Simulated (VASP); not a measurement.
## BaF2 (strained fluorite): one r²SCAN single-point calculation in two programs

```xyz
3
Lattice="0.0000 3.0972 3.0972 3.2393 0.0000 3.0972 3.2393 3.0972 0.0000" Properties=species:S:1:pos:R:3 pbc="T T T"
Ba    0.0000    0.0000    0.0000
F     1.6197    1.5486    1.5486
F     4.8590    4.6457    4.6457
```

Each program uses its own PAW datasets. VASP's cell holds 24 valence electrons and the unnamed code's 24. The unnamed code's stress includes a Pulay correction; VASP's doesn't.

Cutoffs: 520 eV in VASP, 500 eV in the unnamed code. k meshes: 8×8×8 and 8×8×8.

```json
{"": "gap between bands v and c", "VASP": "7.09 eV", "unnamed code": "7.16 eV"}
{"": "least direct gap", "VASP": "7.14 eV", "unnamed code": "7.22 eV"}
{"": "pressure", "VASP": "-1.7 GPa", "unnamed code": "-2.5 GPa"}
```

Band v is the last that the valence electrons fill when counted band by band, and c is the next. Levels in eV from the top of v, the unnamed code:

```
point    v−1      v     c    c+1
    Γ  -0.06  -0.06  7.16   9.58
    X  -0.23  -0.09  7.62   9.77
    K  -0.19  -0.13  7.86  10.08
    L  -0.22  -0.18  9.57   9.71
    W  -0.20  -0.13  7.79  10.42
```

VASP:

| point | v−1 | v | c | c+1 |
| --- | --- | --- | --- | --- |
| Γ | -0.05 | -0.05 | 7.09 | 9.51 |
| X | -0.24 | -0.07 | 7.56 | 9.70 |
| K | -0.19 | -0.12 | 7.83 | 10.01 |
| L | -0.22 | -0.18 | 9.50 | 9.64 |
| W | -0.21 | -0.11 | 7.75 | 10.38 |

Cost: the r2SCAN single point behind this (3 atoms in its input) took 2.1 min (wall time) on one MPI rank of Intel Xeon 6975P-C. The command was `mpirun -np 1 vasp_std`. The host was shared, so the time is rough.
